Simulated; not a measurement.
# Structures of Ga2P3: which is lowest?

Plane-wave DFT with scalar-relativistic PAW potentials, cutoff 420 eV, Γ-centred meshes chosen by cell and gap, Gaussian smearing with energies taken to zero width. Every cell was relaxed (cell and atoms) in a run of its own, within the symmetry of its start. Functional: PBE.

Relaxed structures (starts from databases or built by putting these elements on another compound's sites):
A. R-3m, 5 atoms in the computed cell, a = 3.616 Å, c = 23.051 Å; sites (symmetry × multiplicity) Ga 3m × 6, P -3m × 3 + 3m × 6; start: built
B. Pn-3m, 10 atoms in the computed cell, a = 5.892 Å; sites (symmetry × multiplicity) Ga .-3m × 4, P -42.m × 6; start: built
C. P-3m1, 5 atoms in the computed cell, a = 3.561 Å, c = 8.374 Å; sites (symmetry × multiplicity) Ga 3m. × 2, P -3m. × 1 + 3m. × 2; start: built

Task: Rank them by energy. Could pressure change the order?

Result:
| structure | group | E − E(lowest) (meV/atom) | V (Å³/atom) | gap on mesh (eV) |
| --- | --- | --- | --- | --- |
| A | R-3m | 0.0 | 17.41 | 0.00 |
| C | P-3m1 | 117 | 18.39 | 0.00 |
| B | Pn-3m | 294 | 20.46 | 0.00 |

A is lowest, 117 meV/atom under C. The lowest is also the densest of these, so pressure wouldn't bring one of the others in at first order. Other structures may lie lower than all of these, and vibrations aren't counted.

Time and hardware: 3 timed runs behind this (PBE cell relaxation; inputs of 5 to 10 atoms) took 99 s to 3 min of wall time each, on one thread of Arm Neoverse N1 or Intel Xeon Platinum 8259CL (Skylake/Cascade Lake). Launch command: `dft run input.yaml --threads 1 --pin off --max-ram 2560MiB --backend cpu --events-out ev --progress --plain --runs-dir out`. The hosts were shared, and the program was a development build.
